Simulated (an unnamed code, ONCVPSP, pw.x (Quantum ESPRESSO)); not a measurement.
**From atom to crystal: ONCV potential for Pd**

ONCVPSP 4.0.1 input, shortened (lines: element, Z, core and valence counts, functional; n l f; lmax; l rc ep ncon nbas qcut; lloc lpopt rc5 dvloc0; l nproj debl; icmod fcfact rcfact), PBEsol, scalar-relativistic:

```
  Pd 46.00    6    3  -116133      upf
    1    0    2.00
    2    0    2.00
    2    1    6.00
    3    0    2.00
    3    1    6.00
    3    2   10.00
    4    0    2.00
    4    1    6.00
    4    2    9.00
    2
    0    1.50    0.00    3    7   10.50
    1    1.60    0.00    4    8    8.80
    2    1.30    0.00    3    8    8.80
    4    4    1.00    0.00
    0    2    2.30
    1    2    3.90
    2    2    3.00
    0    0.00    0.00
```

In the s channel the program set the typed energies aside and used -3.550, 0.250 Ha.

Atomic tests: cutoffs needed: 34 Ha and 40 Ha (the cutoffs (Ha) at which the residual kinetic energy of the hardest occupied pseudo-wave falls to 1 and 0.1 mHa per electron); ghost test: no bound ghost flagged; no localised positive-energy state flagged; largest excitation error: -75 meV (all-electron minus pseudo) for 4s2 4p5 4d10, out of 4 test configurations.

Crystal test: fcc Pd in pw.x 7.5, no spin, 15³ k-points, Fermi–Dirac smearing 0.01 Ry, cutoffs 95/380 Ry. The reference is all-electron LAPW (unnamed code) with the same functional, mesh and smearing; V0 and B0 come from Birch–Murnaghan fits to the pressures at five volumes. Errors are pseudo minus all-electron; Δ is the rms difference of the E(V) curves that follow from these fits, minima aligned, over ±6 % about the mean V0. Mesh and smearing are coarse, so the numbers serve the comparison and aren't converged zero-temperature values; the lattice is a test structure that the element need not adopt.

All-electron: a0 = 3.878 Å (V0 = 14.59 Å³/atom), B0 = 202.2 GPa.

**Question.** How far does the potential miss the all-electron equation of state?

**Answer.** mean pressure error (GPa): -0.34; a0 (Å): 3.876; a0 error (%): -0.06; B0 error (%): +1.1; Δ (meV/atom): 1.1.

| V (Å³/atom) | P all-electron (GPa) | P pseudo (GPa) |
| --- | --- | --- |
| 13.897 | 11.16 | 10.83 |
| 14.262 | 4.81 | 4.48 |
| 14.628 | -0.59 | -0.94 |
| 14.994 | -5.18 | -5.54 |
| 15.359 | -9.08 | -9.43 |

**Question.** At the middle volume, how do free energy and pressure move when the wave cutoff is lowered (ecutrho kept at four times it)?

**Answer.**

```csv
cutoff (Ry),shift of F (meV/atom),shift of P (GPa)
43,+5445.1,-228.08
57,+696.0,-47.06
76,+18.4,-2.21
```

The 8 pw.x runs together took about 2.3 min on one core of a shared server CPU.
